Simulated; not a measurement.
This guess for TeAu2S3 is about to be relaxed.

Space group P-1 (No. 2). a = 4.433 Å, b = 5.199 Å, c = 6.563 Å, α = 81.34°, β = 78.68°, γ = 78.46°
| atom | site | symmetry | x | y | z |
| --- | --- | --- | --- | --- | --- |
| Te | 1h | -1 | 0.5000 | 0.5000 | 0.5000 |
| S | 1c | -1 | 0.0000 | 0.5000 | 0.0000 |
| S | 1d | -1 | 0.5000 | 0.0000 | 0.0000 |
| S | 1g | -1 | 0.0000 | 0.5000 | 0.5000 |
| Au | 1a | -1 | 0.0000 | 0.0000 | 0.0000 |
| Au | 1e | -1 | 0.5000 | 0.5000 | 0.0000 |

The calculation used DFT PBE, scalar-relativistic, plane waves, PAW. Cutoff 420 eV, Gaussian smearing, Γ-centred meshes. Cell and atoms relax first on a coarse mesh, the cell is then made exact in the group found at 0.06 to 0.08 Å, and last on a converged mesh; the steps can't lower the symmetry of their start. No spin polarisation.

A guess keeps its type if space group and coordination stay and the shape of the cell changes little (axis ratios within about 15 %, angles within 6°); the volume may change.

**Question.** Will the relaxed cell still be of the starting type?

**Answer.** It doesn't keep its type. The symmetry goes from P-1 (No. 2) to Pmmm (No. 47). The volume per atom grows by 1.4 %, from 24.1 to 24.4 Å³. The shortest distance goes from 2.22 Å (Au–S and Te–S) to 2.55 Å (Au–S and Te–S). Counting neighbours within 15 % of an atom's shortest distance, the start has Au 2, S 2, Te 2 and the end Au 4/6, S 4/6, Te 4. In detail, at the end Te has 2 S at 2.55 Å and 2 Au at 2.80 Å; S on its first site has 4 Au at 2.55–2.56 Å and 2 S at 2.80 Å; Au on its first site has 4 S at 2.55–2.56 Å; 3 more sites not described.

```cif
data_structure
_symmetry_space_group_name_H-M 'P 1'
_symmetry_Int_Tables_number 1
_cell_length_a 5.1015
_cell_length_b 5.1171
_cell_length_c 5.6092
_cell_angle_alpha 90.000
_cell_angle_beta 90.000
_cell_angle_gamma 90.000
_cell_volume 146.43
loop_
_atom_site_label
_atom_site_type_symbol
_atom_site_fract_x
_atom_site_fract_y
_atom_site_fract_z
_atom_site_occupancy
Te1 Te 0.50000 0.50000 0.50000 1
S1 S 0.00000 0.50000 0.00000 1
S2 S 0.50000 0.00000 0.00000 1
S3 S 0.00000 0.50000 0.50000 1
Au1 Au 0.00000 0.00000 0.00000 1
Au2 Au 0.50000 0.50000 0.00000 1
```

The zero of energy is the elements' standard structures at the same level; no fitted shifts are applied.

**Question.** At what energy does it end?

**Answer.** +0.33 eV/atom. It can't be a ground state, since the elements alone are lower.

The last run used a 6×6×6 mesh for its 6-atom cell and Gaussian smearing of 0.10 eV. Spin–orbit coupling, which can matter for Au and Te, is left out. The reference forms of S and Te are held partly by dispersion forces, which this level lacks. Symmetry constrained the relaxation, so the result can be a saddle point. Another cell of the same search, in Pm, lies 257 meV/atom lower, so this cell isn't the stable form at this level.

In counts of neighbours, a slash parts the counts of unlike sites.

Wall time of the runs with 6 atoms in the input, where recorded: PBE single point (2 runs), 90 to 92 s each; PBE cell relaxation (3 runs), 59 s to 10 min each. They ran on one thread of Arm Neoverse V1. Launch command: `dft run input.yaml --threads 1 --pin off --max-ram 2560MiB --backend cpu --events-out ev --progress --plain --runs-dir out`. Each time covers all that its run computed. The hosts were shared, and the program was a development build.
